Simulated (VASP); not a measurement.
Crystal: SnS2.

```xyz
3
Lattice="1.7895 1.0332 6.0811 -1.7895 1.0332 6.0811 0.0000 -2.0664 6.0811" Properties=species:S:1:pos:R:3 pbc="T T T"
Sn    0.0000    0.0000    0.0000
S     0.0000    0.0000    7.6829
S     0.0000    0.0000    4.4794
```

The cell was built by a generator and needn't be a form met in nature.

Base run:

| Item | Value |
| --- | --- |
| Program | VASP 6.6.1 |
| Functional | PBE |
| Potentials or basis | VASP PAW PBE potentials, release 64 (Sn_d, S) |
| Cutoff | 520 eV |
| k mesh | 6 × 6 × 6 |
| Occupations | gaussian, width 0.01 eV |
| Spin | no spin polarisation |

Its results: band gap on the k mesh 0.57 eV, indirect (least direct gap 0.89 eV); pressure 2.9 GPa; largest force 0.208 eV/Å.

Q: The run is repeated on the same cell with these changes: functional from PBE to HSE06; k mesh from 6 × 6 × 6 to 4 × 4 × 4. What comes out?

A: Band gap on the k mesh 1.46 eV, indirect (least direct gap 1.67 eV); pressure -0.1 GPa; largest force 0.329 eV/Å.

Several settings changed at once, so the effect can't be laid on one alone.

Caveats: some runs use coarse meshes; spin-orbit coupling is left out, which moves the levels of the heavy elements; the PAW data sets were made with another functional, which shifts forces and pressure a little (some runs).

A k mesh can miss the band edges.

Wall-clock times with 3 atoms in the input: PBE single point, 46 s; HSE06 single point, 45 min. They ran on one MPI rank of Intel Xeon 6975P-C (Granite Rapids). Launch command: `mpirun -np 1 vasp_std > vasp.out`. The times give a sense of scale, and aren't a controlled comparison. The hosts were shared with other jobs, which can slow a run.
